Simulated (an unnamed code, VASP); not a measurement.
# Si (Sigma5 (310)[001] symmetric tilt boundary in Si): VASP beside the unnamed code

Wanted: the spread between two codes on one cell, functional and k mesh. The cell is taken from a series of runs on this material, whose earlier steps may have relaxed, scaled, displaced or heated it; both programs get it as it stands.

Calculated with the unnamed code; plane waves, with VASP 6.6.1 beside it; r2SCAN.

**1. The starting structure**

The cell holds 44 atoms: 44 Si. Cell: a = 5.469 Å, b = 8.647 Å, c = 19.220 Å, α = 90.0°, β = 90.0°, γ = 90.0°. It derives from Si. Two grains of Si, one the mirror image of the other in the boundary plane, two boundaries a cell; of 6 trial joints (lateral shifts, openings, close atoms taken out) the lowest after a short relaxation with the MACE-MP-0b2 potential was kept (shift [0.0, 0.5] of the surface cell, opening 0.83 A, one of each pair under 1.66 A removed), then its atoms and the cell's length along the normal were relaxed with that potential. Lattice constants are starting values near those of PBE. The structure's axis is c.

**2. The unnamed code: single point, r2SCAN**

The unnamed code runs on its default PAW (the set named soft_2) files.

A single point takes one fixed geometry, so differences don't come from the geometry; what else differs is listed under the comparison.

input.yaml reads:

```yaml
crystal:
  lattice:
    - [5.469, 0.0, 0.0]
    - [0.0, 8.64725, 0.0]
    - [0.0, 0.0, 19.2195]
  atoms:
    - { symbol: Si, position: [0.87493, 0.55329, 0.97995] }
    - { symbol: Si, position: [0.87507, 0.05329, 0.97995] }
    - { symbol: Si, position: [0.5244, 0.90969, 0.02532] }
    - { symbol: Si, position: [0.2256, 0.40969, 0.02532] }
    - { symbol: Si, position: [0.01809, 0.19765, 0.07378] }
    - { symbol: Si, position: [0.73191, 0.69765, 0.07378] }
    - { symbol: Si, position: [0.47889, 0.50335, 0.11843] }
    - { symbol: Si, position: [0.27111, 0.00335, 0.11843] }
    - { symbol: Si, position: [0.00837, 0.79958, 0.15914] }
    - { symbol: Si, position: [0.74163, 0.29958, 0.15914] }
    - { symbol: Si, position: [0.49998, 0.10132, 0.21082] }
    - { symbol: Si, position: [0.25002, 0.60132, 0.21082] }
    - { symbol: Si, position: [0.99998, 0.39868, 0.24907] }
    - { symbol: Si, position: [0.75002, 0.89868, 0.24907] }
    - { symbol: Si, position: [0.50837, 0.70042, 0.30075] }
    - { symbol: Si, position: [0.24163, 0.20042, 0.30075] }
    - { symbol: Si, position: [0.97889, 0.99665, 0.34146] }
    - { symbol: Si, position: [0.77111, 0.49665, 0.34146] }
    - { symbol: Si, position: [0.51809, 0.30235, 0.38611] }
    - { symbol: Si, position: [0.23191, 0.80235, 0.38611] }
    - { symbol: Si, position: [0.0244, 0.59031, 0.43457] }
    - { symbol: Si, position: [0.7256, 0.09031, 0.43457] }
    - { symbol: Si, position: [0.37493, 0.94671, 0.47994] }
    - { symbol: Si, position: [0.37507, 0.44671, 0.47994] }
    - { symbol: Si, position: [0.5243, 0.40966, 0.93456] }
    - { symbol: Si, position: [0.2257, 0.90966, 0.93456] }
    - { symbol: Si, position: [0.01811, 0.69763, 0.88613] }
    - { symbol: Si, position: [0.73189, 0.19763, 0.88613] }
    - { symbol: Si, position: [0.47898, 0.00332, 0.84145] }
    - { symbol: Si, position: [0.27102, 0.50332, 0.84145] }
    - { symbol: Si, position: [0.00831, 0.29955, 0.80075] }
    - { symbol: Si, position: [0.74169, 0.79955, 0.80075] }
    - { symbol: Si, position: [0.50003, 0.60134, 0.74907] }
    - { symbol: Si, position: [0.24997, 0.10134, 0.74907] }
    - { symbol: Si, position: [3.0e-05, 0.89866, 0.71082] }
    - { symbol: Si, position: [0.74997, 0.39866, 0.71082] }
    - { symbol: Si, position: [0.50831, 0.20045, 0.65914] }
    - { symbol: Si, position: [0.24169, 0.70045, 0.65914] }
    - { symbol: Si, position: [0.97898, 0.49668, 0.61844] }
    - { symbol: Si, position: [0.77102, 0.99668, 0.61844] }
    - { symbol: Si, position: [0.51811, 0.80237, 0.57377] }
    - { symbol: Si, position: [0.23189, 0.30237, 0.57377] }
    - { symbol: Si, position: [0.0243, 0.09034, 0.52533] }
    - { symbol: Si, position: [0.7257, 0.59034, 0.52533] }
kpoints:
  mp_grid: { grid: [5, 3, 2] }
hamiltonian:
  xc: r2scan
scf:
  occupations: { method: fermi_dirac, width: 0.025 }
output:
  forces: true
```

Started as:

```sh
$ dft run input.yaml --threads 4 --pin off --max-ram 8192MiB --backend cpu --events-out ev --progress --plain --runs-dir out
```

Numbers of over 12 decimals in the logs are rounded to 6 here.

The program printed:

```text
Warning: the atoms were moved onto the symmetric positions of the space group found under crystal.symmetry.tolerance 1.0e-5 (fractional; no operation is sought that the atoms, as they stand in a round, miss by more than twice it, and no atom is moved by as much as it), and the run uses the moved positions. Before a round's move an operation carried an atom to 1.75e-4 Å from where it should land, the largest such dist [...]
Engine: dft, aarch64-unknown-linux-gnu
Pseudopotentials: kind: paw
Pseudopotential: Si, paw, valence charge 4, recommended cutoff 500 eV (meta_gga), Si.paw
Functional definition: r2SCAN
  parameter k0 = 0.174
  parameter k1 = 0.065
  parameter a1 = 4.9479
  exchange = r2scan_x(k0 = k0, k1 = k1, a1 = a1)
  correlation = r2scan_c
Crystal: 44 atoms, lattice volume = 908.925 Å³
Basis set: ecut = 500 eV, 23059 PW (Γ), exchange–correlation on 160×256×576 points (64 copies of the dense FFT grid, shifted against one another)
Bands: 132, of which v1, the nominal top of the filled ones, is band 88 counted from 1 (87 counted from 0)
Symmetry: 4 space group operations
Space group: P21/c (ITA 14), of the structure as read, at distance tolerance 9.7e-5 Å
k-points: 12 of 30
Non-local potential: Si, projectors of the file, l = 0: 2, l = 1: 2, l = 2: 2
PAW form: soft (Blöchl's): semilocal exchange-correlation on the pseudo side does not see the compensation charge
PAW frozen core: Si, regenerated for the run's functional (the file was generated under x = pbe(κ = 0.804, μ = 0.219515), c = pbe(β = 0.066725))
PAW one-centre angular grid: Si, 302 points (default); XC on 160 Gauss nodes
Initial density: superposition of atomic densities (neutral atoms: chi_scale 0, normalization atom), corrected by the library's trained network
Initial wavefunctions: pseudopotential atomic-orbital guess
Functional: x = r2scan, c = r2scan; τ floored in thin density (d = 2e-4 eV/Å³)
SCF iter   1: F=—  HF=-28115.520127 eV  |F-HF|=—  |Δ(HF+E_count)|=         —  Δρ=3.67e-3  dr2=1.13e-1  dr2_τ=2.46e-1  ethr=1.77e-3  ⟨swp⟩=6.6  Hψ=7752  notcnv=0  defer=185
preconditioner: auto → Resta (q_TF=auto, 2.075 Å⁻¹)  ε∞=5.0  [insulator: Δε(μ)=0.871 eV  Ē_g=8.207 eV  σ=0.025 eV  W_gap=1.00  n_scr=130 (ndim 8)  ℏωp=16.3 eV  f_vac=0.000  D(μ)=0.00/eV (n_scr^D=0)  ε∞_Penn≈5.0]
SCF iter   2: F=—  HF=-28115.837235 eV  |F-HF|=—  |Δ(HF+E_count)|=   3.17e-1  Δρ=2.44e-3  dr2=4.51e-2  dr2_τ=1.46e-4  ethr=6.42e-5  ⟨swp⟩=2.1  Hψ=2901  notcnv=0  defer=460
SCF iter   3: F=—  HF=-28115.830974 eV  |F-HF|=—  |Δ(HF+E_count)|=   6.26e-3  Δρ=2.44e-4  dr2=6.99e-4  dr2_τ=3.75e-5  ethr=2.57e-5  ⟨swp⟩=2.9  Hψ=2208  notcnv=0  defer=100
automatic band count: iteration 3 solves 102 bands in place of 132: the levels show a gap, and the empty bands left out lie too high to hold charge; the band table lists the bands solved (type scf.n_extra_bands for more)
SCF iter   4: F=—  HF=-28115.831421 eV  |F-HF|=—  |Δ(HF+E_count)|=   4.47e-4  Δρ=8.24e-5  dr2=4.71e-5  dr2_τ=9.37e-7  ethr=3.97e-7  ⟨swp⟩=2.6  Hψ=2071  notcnv=0  defer=100
SCF iter   5: F=—  HF=-28115.831652 eV  |F-HF|=—  |Δ(HF+E_count)|=   2.31e-4  Δρ=2.03e-5  dr2=6.82e-6  dr2_τ=5.28e-8  ethr=2.68e-8  ⟨swp⟩=2.0  Hψ=2180  notcnv=0  defer=100
SCF iter   6: F=—  HF=-28115.831655 eV  |F-HF|=—  |Δ(HF+E_count)|=   2.79e-6  Δρ=4.64e-6  dr2=9.15e-7  dr2_τ=2.34e-9  ethr=3.87e-9  ⟨swp⟩=2.5  Hψ=1937  notcnv=0  defer=100
SCF iter   7: F=—  HF=-28115.831655 eV  |F-HF|=—  |Δ(HF+E_count)|=   1.19e-7  Δρ=2.15e-6  dr2=5.13e-7  dr2_τ=7.68e-10  ethr=5.20e-10  ⟨swp⟩=2.0  Hψ=1614  notcnv=0  defer=100
SCF iter   8: F=-28115.831655 eV  HF=-28115.831655 eV  |F-HF|=6.18e-8  |Δ(HF+E_count)|=   2.56e-8  Δρ=9.60e-7  dr2=7.22e-8  dr2_τ=5.46e-11  ethr=5.68e-11  ⟨swp⟩=3.0  Hψ=4484  notcnv=0
SCF 1 converged in 8 iterations: F = -28115.831655 eV  dr2 = 7.22e-8
  greatest PAW one-centre occupation: 0.646 electrons in one spin orbital (limit 2), on the Si atom at site 16 (counted from 0), in its partial waves of l = 0
SCF converged after 8 iterations
Free energy (F): -28115.831655 eV
Harris-Foulkes:  -28115.831655 eV  (|F-HF|=6.18e-8)
Internal energy: -28115.831655 eV  (E = F + TS)
E sigma→0 (E₀):  -28115.831655 eV
Fermi energy:    5.960715 eV
--- Per-component energies (eV) ---
  E_band       = 108.092066
  E_kinetic    = 1760.907675
  E_local      = -1255.113893  (includes V_loc(G=0)·N_el)
  E_nonlocal   = 1093.629290
  E_hartree    = 354.239163
  E_xc         = -2258.174210
  E_vxc        = -2178.121660  (∫ρ·V_xc dr)
  E_paw        = -22855.665033  (= ΣΔE_a)
  E_vpaw       = -107.251298  (= ΣTr[D̂ρ^β])
  E_aug_tail   = 0.000193  (compensation charges beyond the density's cutoff)
  E_vtau       = 85.563340  (kinetic-family band-sum trace: ∫τ·v_τ [+ j·A + Jᵃ·Aᵃ] dr)
  E_ewald      = -4952.291788
  E_core_change = -3.363051  (= ΣΔE_core)
  E_smearing   = -0.000000  (= −TS)
  E_closure    = 0.000000  (closes the sum)
  Σ components = -28115.831655   (vs F -28115.831655, Δ=0.00e0)
--- Forces (eV/Å), atoms counted from 1 ---
  atom   1  Si     0.00122377     0.06107370    -0.00145132
  atom   2  Si    -0.00122377     0.06107370    -0.00145132
  atom   3  Si    -0.00624203    -0.03886634     0.02704284
  atom   4  Si     0.00624203    -0.03886634     0.02704284
  atom   5  Si     0.03810312    -0.03119219    -0.04405558
  atom   6  Si    -0.03810312    -0.03119219    -0.04405558
  atom   7  Si    -0.01269489     0.04127710     0.03209615
  atom   8  Si     0.01269489     0.04127710     0.03209615
  atom   9  Si    -0.00048598    -0.00646070     0.02947129
  atom  10  Si     0.00048598    -0.00646070     0.02947129
  atom  11  Si    -0.01096537    -0.02226558    -0.02260113
  atom  12  Si     0.01096537    -0.02226558    -0.02260113
  atom  13  Si    -0.01096537     0.02226558     0.02260113
  atom  14  Si     0.01096537     0.02226558     0.02260113
  atom  15  Si    -0.00048598     0.00646070    -0.02947129
  atom  16  Si     0.00048598     0.00646070    -0.02947129
  atom  17  Si    -0.01269489    -0.04127710    -0.03209615
  atom  18  Si     0.01269489    -0.04127710    -0.03209615
  atom  19  Si     0.03810312     0.03119219     0.04405558
  atom  20  Si    -0.03810312     0.03119219     0.04405558
  atom  21  Si    -0.00624203     0.03886634    -0.02704284
  atom  22  Si     0.00624203     0.03886634    -0.02704284
  atom  23  Si     0.00122377    -0.06107370     0.00145132
  atom  24  Si    -0.00122377    -0.06107370     0.00145132
[...]
atom  37  Si    -0.00219365     0.00511491     0.02873250
  atom  38  Si     0.00219365     0.00511491     0.02873250
  atom  39  Si    -0.01667157    -0.04294653     0.03405137
  atom  40  Si     0.01667157    -0.04294653     0.03405137
  atom  41  Si     0.03587718     0.03151941    -0.04407849
  atom  42  Si    -0.03587718     0.03151941    -0.04407849
  atom  43  Si    -0.00583262     0.03772960     0.02578217
  atom  44  Si     0.00583262     0.03772960     0.02578217
  max |Σ_I F_I| component: 3.47e-18 eV/Å
```

The job ended after 44 s (4 threads of Arm Neoverse V2, shared host; peak memory 5.3 GiB).

**3. VASP: single point, r2SCAN**

The same cell, functional, mesh and smearing now go to VASP, with its own data sets.

Lines of VASP's logs that name or quote its potential files are left out.

INCAR reads:

```
SYSTEM = Si
PREC = Accurate
ENCUT = 440
EDIFF = 1E-06
NELM = 120
ISMEAR = -1
SIGMA = 0.025
LREAL = Auto
ALGO = Normal
METAGGA = R2SCAN
LASPH = .TRUE.
NBANDS = 120
LORBIT = 11
LWAVE = .FALSE.
LCHARG = .FALSE.
ISIF = 2
GGA_COMPAT = .FALSE.
EFERMI = MIDGAP
LMIXTAU = .TRUE.
KPAR = 8
```

POSCAR reads:

```
Si
1.0
    5.4690000000      0.0000000000      0.0000000000
    0.0000000000      8.6472500000      0.0000000000
    0.0000000000      0.0000000000     19.2195000000
Si
44
Direct
    0.8749300000      0.5532900000      0.9799500000
    0.8750700000      0.0532900000      0.9799500000
    0.5244000000      0.9096900000      0.0253200000
    0.2256000000      0.4096900000      0.0253200000
    0.0180900000      0.1976500000      0.0737800000
    0.7319100000      0.6976500000      0.0737800000
    0.4788900000      0.5033500000      0.1184300000
    0.2711100000      0.0033500000      0.1184300000
    0.0083700000      0.7995800000      0.1591400000
    0.7416300000      0.2995800000      0.1591400000
    0.4999800000      0.1013200000      0.2108200000
    0.2500200000      0.6013200000      0.2108200000
    0.9999800000      0.3986800000      0.2490700000
    0.7500200000      0.8986800000      0.2490700000
    0.5083700000      0.7004200000      0.3007500000
    0.2416300000      0.2004200000      0.3007500000
    0.9788900000      0.9966500000      0.3414600000
    0.7711100000      0.4966500000      0.3414600000
    0.5180900000      0.3023500000      0.3861100000
    0.2319100000      0.8023500000      0.3861100000
    0.0244000000      0.5903100000      0.4345700000
    0.7256000000      0.0903100000      0.4345700000
    0.3749300000      0.9467100000      0.4799400000
    0.3750700000      0.4467100000      0.4799400000
    0.5243000000      0.4096600000      0.9345600000
    0.2257000000      0.9096600000      0.9345600000
    0.0181100000      0.6976300000      0.8861250000
    0.7318900000      0.1976300000      0.8861250000
    0.4789800000      0.0033200000      0.8414500000
    0.2710200000      0.5033200000      0.8414500000
    0.0083100000      0.2995500000      0.8007500000
    0.7416900000      0.7995500000      0.8007500000
    0.5000300000      0.6013400000      0.7490700000
    0.2499700000      0.1013400000      0.7490700000
    0.0000300000      0.8986600000      0.7108200000
    0.7499700000      0.3986600000      0.7108200000
    0.5083100000      0.2004500000      0.6591400000
    0.2416900000      0.7004500000      0.6591400000
    0.9789800000      0.4966800000      0.6184400000
    0.7710200000      0.9966800000      0.6184400000
    0.5181100000      0.8023700000      0.5737650000
    0.2318900000      0.3023700000      0.5737650000
    0.0243000000      0.0903400000      0.5253300000
    0.7257000000      0.5903400000      0.5253300000
```

KPOINTS reads:

```
Automatic mesh
0
Gamma
5 3 2
0 0 0
```

The projector-augmented-wave data sets are Si (PBE family, release 64).

Started as:

```sh
$ mpirun -np 8 vasp_std
```

The program printed:

```text
[banner, memory and clock lines left out]
running    8 mpi-ranks, on    1 nodes
[...]
|                                                                             |
|           W    W    AA    RRRRR   N    N  II  N    N   GGGG   !!!           |
|           W    W   A  A   R    R  NN   N  II  NN   N  G    G  !!!           |
|           W    W  A    A  R    R  N N  N  II  N N  N  G       !!!           |
|           W WW W  AAAAAA  RRRRR   N  N N  II  N  N N  G  GGG   !            |
|           WW  WW  A    A  R   R   N   NN  II  N   NN  G    G                |
|           W    W  A    A  R    R  N    N  II  N    N   GGGG   !!!           |
|                                                                             |
|     For optimal performance we recommend to set                             |
|       NCORE = 2 up to number-of-cores-per-socket                            |
|     NCORE specifies how many cores store one orbital (NPAR=cpu/NCORE).      |
|     This setting can greatly improve the performance of VASP for DFT.       |
[...]
|               ----> ADVICE to this user running VASP <----                  |
|                                                                             |
|     You enforced a specific xc type in the INCAR file but a different       |
|     [... a line on the potential file left out ...]
|     I HOPE YOU KNOW WHAT YOU ARE DOING!                                     |
|                                                                             |

 LDA part: xc-table for (None), standard interpolation
 POSCAR, INCAR and KPOINTS ok, starting setup
[...]
entering main loop
       N       E                     dE             d eps       ncg     rms          rms(c)
DAV:   1     0.242117451237E+03    0.24212E+03   -0.61996E+04  2880   0.109E+03
DAV:   2    -0.367969624903E+03   -0.61009E+03   -0.57415E+03  3464   0.172E+02
DAV:   3    -0.408182142605E+03   -0.40213E+02   -0.39522E+02  3584   0.395E+01
DAV:   4    -0.409148578312E+03   -0.96644E+00   -0.95988E+00  3584   0.740E+00
[...]
DAV:  47    -0.382996090724E+03   -0.42878E-04   -0.92278E-05  3120   0.328E-02    0.274E-02
DAV:  48    -0.382996090306E+03    0.41802E-06   -0.18565E-05  3320   0.140E-02    0.335E-02
DAV:  49    -0.382996090540E+03   -0.23448E-06   -0.22867E-06  2224   0.539E-03
   1 F= -.38299609E+03 E0= -.38299609E+03  d E =-.253691E-08
```

Parts of OUTCAR (step 3):

```text
  Total      -21.3688776     -2.3551082    -11.2374436      0.0000000      0.0149777      0.0000000
  in kB      -37.6672809     -4.1513889    -19.8084313      0.0000000      0.0264014      0.0000000
  external PRESSURE =     -20.5423671 kB  Pullay stress =       0.0000000 kB

 POSITION                                       TOTAL-FORCE (eV/Angst)
 -----------------------------------------------------------------------------------
      4.78499      4.78444     18.83415         0.001022      0.071517     -0.001429
      4.78576      0.46081     18.83415        -0.001022      0.071517     -0.001429
      2.86794      7.86632      0.48664        -0.006059     -0.042697      0.030077
      1.23381      3.54269      0.48664         0.006059     -0.042697      0.030077
      0.09893      1.70913      1.41801         0.041340     -0.035506     -0.047801
      4.00282      6.03275      1.41801        -0.041340     -0.035506     -0.047801
      2.61905      4.35259      2.27617        -0.010457      0.046290      0.033961
      1.48270      0.02897      2.27617         0.010457      0.046290      0.033961
      0.04578      6.91417      3.05859        -0.001664     -0.006745      0.033871
      4.05597      2.59054      3.05859         0.001664     -0.006745      0.033871
      2.73439      0.87614      4.05185        -0.010425     -0.027365     -0.027233
      1.36736      5.19976      4.05185         0.010425     -0.027365     -0.027233
      5.46889      3.44749      4.78700        -0.010425      0.027365      0.027233
      4.10186      7.77111      4.78700         0.010425      0.027365      0.027233
[...]
-----------------------------------------------------------------------------------
    total drift:                               -0.000000     -0.000000     -0.000889

  FREE ENERGIE OF THE ION-ELECTRON SYSTEM (eV)
  ---------------------------------------------------
  free  energy   TOTEN  =      -382.9960905402 eV

  energy  without entropy=     -382.9960905376  energy(sigma->0) =     -382.99609054

[... 3 further parts left out ...]
[key lines of the parts left out:]
E-fermi :   5.5628
```

The run ends at a pressure of -2.05 GPa, with forces up to 0.072 eV/Å.

**4. Side by side**

Known differences besides the potentials themselves: VASP keeps PBE cores, the unnamed code makes them for the functional; the cutoff is 500 eV in the unnamed code and 440 eV in VASP (PREC = Accurate, projectors in real space). Total energies have different zeros and are not compared.

Compared:

| quantity | unnamed code | VASP | difference |
| --- | --- | --- | --- |
| gap on the k mesh (eV) | 0.877 | 0.883 | -0.006 |

Forces on 8 of the 44 atoms, those with the largest forces and the largest differences (eV/Å; atoms numbered as in POSCAR):

| atom | unnamed code x, y, z | VASP x, y, z |
| --- | --- | --- |
| Si1 | 0.001, 0.061, -0.001 | 0.001, 0.072, -0.001 |
| Si2 | -0.001, 0.061, -0.001 | -0.001, 0.072, -0.001 |
| Si5 | 0.038, -0.031, -0.044 | 0.041, -0.036, -0.048 |
| Si6 | -0.038, -0.031, -0.044 | -0.041, -0.036, -0.048 |
| Si19 | 0.038, 0.031, 0.044 | 0.041, 0.036, 0.048 |
| Si20 | -0.038, 0.031, 0.044 | -0.041, 0.036, 0.048 |
| Si23 | 0.001, -0.061, 0.001 | 0.001, -0.072, 0.001 |
| Si24 | -0.001, -0.061, 0.001 | -0.001, -0.072, 0.001 |

The forces differ by 3.7 meV/Å r.m.s., which is 11.4 % of the r.m.s. force of 0.032 eV/Å (both taken over all components). A gap on the mesh is an upper bound, since the band edges may lie between its points. VASP's last cycles still show a density residual of 3e-03, so its state may not be settled.

**5. Summary of results**

| Quantity | Value |
| --- | --- |
| r.m.s. force difference (single point, r2SCAN) | 3.7 meV/Å |

In words: The r.m.s. force difference is 3.7 meV/Å (single point, r2SCAN), within the 12 meV/Å picked in this series as the mark of a large difference. Such differences can come from data sets, numerical settings and the points named under the comparisons, not from the functional's error against experiment.

[Lines on the potential files, build, host, timing and source positions are cut from VASP's logs without a mark.]

[Logs are printed without paths, hosts, clocks, repeated set-up lines and the standing remarks that a program may print on its own settings, such as how far it seeks lower states.]

[Hosts, paths, dates, database ids (printed as entryN), source tags and the programs' standing remarks are cut or masked in the printed files.]

[VASP runs that did not converge can be left out without a line of their own.]
